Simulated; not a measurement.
Equation of state of YbO

Space group Fm-3m (No. 225). a = 4.819 Å, b = 4.819 Å, c = 4.819 Å, α = 90.00°, β = 90.00°, γ = 90.00°
| atom | site | symmetry | x | y | z |
| --- | --- | --- | --- | --- | --- |
| Yb | 4a | m-3m | 0.0000 | 0.0000 | 0.0000 |
| O | 4b | m-3m | 0.5000 | 0.0000 | 0.0000 |

The runs use the primitive cell with vectors (0.000, 2.409, 2.409), (2.409, 0.000, 2.409), (2.409, 2.409, 0.000) Å, to which the k mesh refers.

The structure comes from a relaxation in the same program, started in the rocksalt type, and has space group Fm-3m. Whether it is a known phase or the ground state wasn't checked.

Semilocal functionals without a Hubbard term describe localised f shells poorly; where the shell is localised, the real material differs.

Spin–orbit coupling is left out, though it moves levels of the heavy atoms by tenths of an eV or more.

All numbers are computed: DFT, PBE, all-electron LAPW, scalar-relativistic; DFT, PBE, PAW with the program's default frozen-core files, scalar-relativistic.

For LAPW: a Γ-centred 15×15×15 k mesh, Fermi–Dirac smearing of 0.05 eV, basis error target 0.25 meV/atom, no spin polarisation. PAW takes a cutoff of 420 eV at this cell. The runs share mesh, smearing and spin set-up. Plane-wave (PAW) pressures include the program's estimate of the Pulay term.

The cell above is scaled evenly, with fractional coordinates and shape held.

(1) Estimate the equilibrium volume and bulk modulus that LAPW (all electrons) gives for this fixed shape.

Answers

(1) V0 = 13.99 Å³/atom, B0 = 111 GPa, B0′ = 4.8, from a third-order Birch–Murnaghan fit to these pressures:
```csv
V/V(cell),V (Å³/atom),"P, LAPW (GPa)","P, PAW (GPa)","free energy over the lowest listed, PAW (meV/atom)"
0.9500,13.286,6.50,6.47,13.4
0.9750,13.636,3.01,2.99,3.2
1.0000,13.986,0.04,0.01,0.0
1.0250,14.335,-2.58,-2.60,2.9
1.0500,14.685,-4.82,-4.84,11.1
```

Run times: 10 timed runs behind this (inputs of 2 atoms) took 5.3 to 73 s of wall time each (median 37 s), on one thread (processor not recorded). The program was a development build.
